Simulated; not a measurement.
## Two states of MnO

```xyz
4
Lattice="4.4658 2.2329 2.2329 2.2329 4.4658 2.2329 2.2329 2.2329 4.4658" Properties=species:S:1:pos:R:3 pbc="T T T"
Mn    0.0000    0.0000    0.0000
Mn    4.4658    4.4658    4.4658
O     2.2329    2.2329    2.2329
O     6.6987    6.6987    6.6987
```

Single point with PBE, with U_eff = 6.36 eV on Mn d (all-electron-ortho-atomic projectors). Cutoff 420 eV, PAW datasets, 7×7×7 Γ-centred k mesh, fermi-dirac filling (width 0.1 eV).

State A: Mn1 up, Mn2 up (collinear spin). State B: Mn1 up, Mn2 down (collinear spin).

Question: Which state is lower, and how do they differ?

Answer: State B is lower by 22.8 meV an atom at zero smearing.

| state | free energy (meV/atom) | largest moment in a small sphere (μB) | net moment (μB/cell) | gap on mesh (eV) | pressure (GPa) | largest force (eV/Å) |
| --- | --- | --- | --- | --- | --- | --- |
| A | 22.7 | 4.33 | 10.00 | 0.44 | 9.7 | 0.00 |
| B | 0.0 | 4.30 | 0.00 | 2.00 | 8.0 | 0.00 |

Origin: a known structure type with other elements, at an estimated volume, so it need not be a known compound. Caveats: an odd or shifted mesh can miss the band edges, so this level's true gap may be smaller.

Cost: of two timed runs behind this (inputs of 4 atoms), the shorter took 27 s of wall time and the longer 29 s, on one thread (processor not recorded). The program was a development build.
